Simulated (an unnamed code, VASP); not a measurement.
## Si in VASP and in the unnamed code

```
CELL_PARAMETERS angstrom
0.00000 2.70097 2.70097
2.70097 0.00000 2.70097
2.70097 2.70097 0.00000
ATOMIC_POSITIONS crystal
Si 0.00000 0.00000 0.00000
Si 0.25000 0.25000 0.25000
```

Alike in both runs: functional LDA; k mesh 12 × 12 × 12; occupations gaussian, width 0.02 eV; no spin polarisation.

The unnamed code relaxed the structure, and its values are those at the end. VASP's run is a single point on that final structure, the one shown.

```csv
,VASP,unnamed code
version,VASP 6.6.1,unnamed code
potentials or method,"VASP PAW LDA potentials, release 64 (Si)","scalar-relativistic, plane waves, PAW"
plane-wave cutoff (eV),520,420
valence electrons in the cell,8,8
```

|  | VASP | unnamed code | unnamed code less VASP |
| --- | --- | --- | --- |
| gap on the k mesh at the Fermi level (eV) | 0.44 | 0.44 | +0.002 |
| least direct gap on the mesh (eV) | 2.53 | 2.53 | +0.002 |
| pressure (GPa) | 0.0 | 0.0 | -0.04 |

A k mesh can miss the band edges. LDA gaps usually lie below the measured ones, often by a third to a half.

Time and hardware:

- unnamed code: 1.3 s of wall time on 2 threads of an Intel Xeon 6975P-C (Granite Rapids), started by `dft run input.yaml --threads 2 --pin off --max-ram 5120MiB --backend cpu --events-out ev --progress --plain --runs-dir out`.

Each run was timed once on a shared host, so it is rough. The unnamed code's time covers its whole relaxation, of 2 steps. The unnamed code was a development build.
